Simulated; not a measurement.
## PtS (zincblende structure)

Level of theory: DFT, PBE, scalar-relativistic, collinear spin; plane waves to 420 eV with PAW datasets, 10×10×10 k-mesh, Gaussian smearing of 0.05 eV; PAW files: the program's generated set soft_2.

```cif
data_structure
_symmetry_space_group_name_H-M 'F-43m'
_symmetry_Int_Tables_number 216
_cell_length_a 5.4163
_cell_length_b 5.4163
_cell_length_c 5.4163
_cell_angle_alpha 90.000
_cell_angle_beta 90.000
_cell_angle_gamma 90.000
_cell_volume 158.89
loop_
_atom_site_label
_atom_site_type_symbol
_atom_site_symmetry_multiplicity
_atom_site_Wyckoff_symbol
_atom_site_fract_x
_atom_site_fract_y
_atom_site_fract_z
_atom_site_occupancy
Pt1 Pt 4 a 0.00000 0.00000 0.00000 1
S1 S 4 d 0.25000 0.25000 0.75000 1
```

The cell came from substitution into a structure type; no database entry of this phase was matched, which doesn't show that none exists.

Magnetic state: non-magnetic, site spin moments none.

The cell above was scaled in volume, its shape and atoms being fixed by the lattice's symmetry. Energies are counted from the cell above.

The cell is relaxed to zero pressure at this level.

```csv
V (Å³/atom),ΔE (meV/atom),P (GPa)
18.77,23.7,7.4
19.07,12.1,5.1
19.46,2.9,2.4
19.86,0.0,0.0
20.26,2.8,-2.2
20.66,?,?
21.25,30.5,-6.6
21.85,58.8,-8.6
```

Q: Fill in the withheld row.

A: ΔE (meV/atom): 10.6, P (GPa): -4.1.

Q: What do the points give for the equilibrium volume, the bulk modulus and its pressure derivative (third-order Birch–Murnaghan)?

A: V0 = 19.86 Å³/atom, B0 = 114 GPa, B0′ = 4.9.

B0·V0 = 114.0 GPa × 19.86 Å³ = 14.13 eV/atom sets the scale: near the minimum ΔE ≈ ½ B0 V0 x², with x = V/V0 − 1, and a pressure of 1.1 GPa squeezes the volume by about 1 %. At the ends of the curve: x = −5.5 % predicts 21.2 meV/atom and the run gives 23.7; x = +10.0 % predicts 71.0 meV/atom and the run gives 58.8. The lopsidedness is anharmonic: atoms resist being pushed together more than being pulled apart.

These numbers lack spin–orbit coupling. The run is a metal.

Run times: 8 of the runs behind this (inputs of 2 atoms) needed 3.8 to 22 s of wall time each (median 4 s), on 2 threads of Arm Neoverse V2. Launch command: `dft run input.yaml --threads 2 --pin off --max-ram 2662MiB --backend cpu --events-out ev --progress --plain --runs-dir out`. The hosts were shared with other jobs. The program was a development build.
